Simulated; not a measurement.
All numbers below come from DFT PBE, scalar-relativistic, plane waves, PAW. Settings: cutoff 420 eV, Γ-centred meshes spaced at most about 0.3 Å⁻¹, and about 0.25 Å⁻¹ or finer for metals (2π included), Gaussian smearing. No spin polarisation.

These are static total energies at zero pressure.

Question: Which of these relaxed structures of Si4C is the lowest in energy?
1.

```
CELL_PARAMETERS angstrom
2.85050 0.00000 0.00000
-1.42525 2.46860 0.00000
0.00000 0.00000 17.97979
ATOMIC_POSITIONS crystal
Si 0.33333 0.66667 0.81733
Si 0.33333 0.66667 0.05834
Si 0.33333 0.66667 0.44166
Si 0.33333 0.66667 0.68267
Si 0.66667 0.33333 0.94166
Si 0.66667 0.33333 0.18267
Si 0.66667 0.33333 0.31733
Si 0.66667 0.33333 0.55834
C 0.33333 0.66667 0.25000
C 0.66667 0.33333 0.75000
```

2.

```
CELL_PARAMETERS angstrom
-3.97096 3.97096 2.52528
3.97096 -3.97096 2.52528
3.97096 3.97096 -2.52528
ATOMIC_POSITIONS crystal
Si 0.45168 0.85669 0.22836
Si 0.14331 0.37167 0.59499
Si 0.12166 0.02667 0.72836
Si 0.62833 0.22333 0.77164
Si 0.60669 0.87833 0.90501
Si 0.77667 0.54832 0.40501
Si 0.29832 0.39331 0.27164
Si 0.97333 0.70168 0.09499
C 0.75000 0.25000 0.50000
C 0.00000 0.00000 0.00000
```

Answer: 2. The other, cell 1, lies 0.55 eV/atom higher. Forms: cell 2 I4_1/a; cell 1 P6_3/mmc. Counting Si atoms around C (those within 1.25 times the shortest such distance or 1.15 times the sum of covalent radii): cell 2 has C 4; cell 1 has C 6. Cell 2 holds Si–Si bonds in all directions (shortest 2.34 Å); cell 1 holds Si–Si pairs (shortest 2.42 Å). Both come from invented guesses. Even the lowest of the cells shown lies +0.10 eV/atom against the elements.

Cells relaxed within their symmetry can be saddle points. Some types were kept out of the candidates beforehand, so the set may lack a known form.
